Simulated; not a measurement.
The calculation used DFT PBE, scalar-relativistic, plane waves, PAW. Several structures of Ti3Br were relaxed, and the powder pattern of one of them was computed from 10° to 70° in 2θ (λ = 1.5406 Å; lines under 1 % are left out).

Cu Kα1 powder pattern (kinematic, no thermal factors).
```
2θ (°)  relative intensity
 11.20                   4
 22.51                   2
 28.90                   2
 31.09                   7
 34.05                   3
 36.94                 100
 41.34                  37
 45.95                  12
 47.57                   1
 54.59                   3
 55.20                   1
 59.89                  11
 63.51                  17
 66.47                   3
 69.02                   1
```

**Question.** Which structure gives it?
A.

Space group Pm-3n (No. 223). a = 5.135 Å, b = 5.135 Å, c = 5.135 Å, α = 90.00°, β = 90.00°, γ = 90.00°
```
atom  site  symmetry       x       y       z
  Ti    6c     -4m.2  0.2500  0.0000  0.5000
  Br    2a      m-3. 0.0000  0.0000  0.0000
```

B.

Space group P4/mmm (No. 123). a = 3.087 Å, b = 3.087 Å, c = 7.893 Å, α = 90.00°, β = 90.00°, γ = 90.00°
```
atom  site  symmetry       x       y       z
  Ti    2g       4mm  0.0000  0.0000  0.7680
  Ti    1c     4/mmm  0.5000  0.5000  0.0000
  Br    1d     4/mmm  0.5000  0.5000  0.5000
```

C.

Space group Pm-3m (No. 221). a = 4.084 Å, b = 4.084 Å, c = 4.084 Å, α = 90.00°, β = 90.00°, γ = 90.00°
| atom | site | symmetry | x | y | z |
| --- | --- | --- | --- | --- | --- |
| Ti | 3c | 4/mm.m | 0.0000 | 0.5000 | 0.5000 |
| Br | 1a | m-3m | 0.0000 | 0.0000 | 0.0000 |

**Answer.** B. Its strongest line, at 2θ = 36.94°, has d = λ/(2 sin θ) = 2.431 Å and is the (1 0 2) reflection of the conventional P4/mmm cell with a = 3.087 Å, c = 7.893 Å. The others have their strongest lines at 43.1° (A); 38.1° (C).

The cells needn't be stable.
